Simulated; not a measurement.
# Relaxing FeS₂

Level of theory: DFT PBE, scalar-relativistic, plane waves, PAW. Cutoff 420 eV, Γ-centred k mesh, Gaussian smearing, collinear spin, first started from parallel moments.

The start puts FeS₂ on the AlB2 structure type (P6/mmm, No. 191), with Fe in place of Al, S in place of B, at a guessed volume.

```xyz
3
Lattice="3.4708 0.0000 0.0000 -1.7354 3.0058 0.0000 0.0000 0.0000 3.7476" Properties=species:S:1:pos:R:3 pbc="T T T"
Fe    0.0000    0.0000    0.0000
S     0.0000    2.0039    1.8738
S     1.7354    1.0019    1.8738
```

Cell and atoms relax at zero pressure; the relaxation can't lower the symmetry of the start. After a coarse first stage the cell is made exact in the group found at 0.06 Å.

Formation energies are uncorrected and refer to the elements' standard structures at the same level.

Task: What does it relax into?

Result: It keeps P6/mmm (No. 191), but not the shape of the type it started on. Conventional cell: a = 4.478 Å, c = 2.637 Å. Around Fe lie 2 Fe at 2.64 Å and 12 S at 2.90 Å; S has 5 S at 2.59–2.64 Å and 6 Fe at 2.90 Å.

```xyz
3
Lattice="4.4776 0.0000 0.0000 -2.2388 3.8777 0.0000 0.0000 0.0000 2.6370" Properties=species:S:1:pos:R:3 pbc="T T T"
Fe    0.0000    0.0000    0.0000
S     0.0000    2.5852    1.3185
S     2.2388    1.2926    1.3185
```

Task: What are its volume, energy, gap and moment?

Result: The volume per atom is 15.26 Å³. The density is 4.35 g/cm³ and the energy over the elements is 0.82 eV/atom. The gap on the 12×12×18 mesh is 0 eV (a metal) and the net moment per atom is 1.06 μB. The largest site moment is 3.07 μB.

The final run used a 12×12×18 mesh on its 3-atom cell and 0.10 eV smearing. The k mesh leaves about 4 meV/atom of noise in metals. A structure relaxed within its symmetry needn't be a true minimum.

Cost: 4 runs of about 4.2 core-minutes in all, on Arm Neoverse V2 (shared hosts).